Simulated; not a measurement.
# YCuTe2: the cost of one run

Method: DFT PBEsol, scalar-relativistic, plane waves, PAW.

1 further run of the same task is left out (set aside as unsound or not needed).

### Step 1. Starting point

The structure is trigonal, space group P3m1 (No. 156). Conventional cell: a = 4.358 Å, b = 4.358 Å, c = 6.901 Å, α = 90.00°, β = 90.00°, γ = 120.00°. Around Y (site symmetry 3m) lie 6 Te at 3.03 to 3.15 Å. Cu (site symmetry 3m) is surrounded by 4 Te at 2.61 to 2.62 Å. Around Te (site symmetry 3m) lie 1 Cu at 2.62 Å and 3 Y at 3.03 Å. Around Te (site symmetry 3m) lie 3 Cu at 2.61 Å and 3 Y at 3.15 Å.

As a file:

```
Y Cu Te
1.0
     4.35820    0.00000    0.00000
    -2.17910    3.77432    0.00000
     0.00000    0.00000    6.90057
Y Cu Te
1 1 2
Direct
  0.00000 0.00000 0.99056
  0.33333 0.66667 0.36533
  0.33333 0.66667 0.74514
  0.66667 0.33333 0.26497
```

The structure comes from the Materials Project (structure only).

### Step 2. Probe: one point at the start

Contents of input.yaml:

```yaml
crystal:
  lattice:
    - [4.3582038141, 0.0, 0.0]
    - [-2.1791019071, 3.7743152179, 0.0]
    - [0.0, 0.0, 6.9005690017]
  atoms:
    - { symbol: "Y", position: [0.0, 0.0, 0.990561] }
    - { symbol: Cu, position: [0.33333333, 0.66666667, 0.365326] }
    - { symbol: Te, position: [0.33333333, 0.66666667, 0.745139] }
    - { symbol: Te, position: [0.66666667, 0.33333333, 0.264974] }
basis:
  ecutwfc: 420
kpoints:
  mp_grid: { grid: [6, 6, 4] }
hamiltonian:
  xc: pbesol
scf:
  occupations: { method: gaussian, width: 0.1 }
output:
  forces: true
  stress: true
  eigenvalues: true
```

Q: Estimate wall time and peak memory on 1 thread of an x86-64 CPU, shared host.

About 5 s, with a peak of 0.47 GiB.
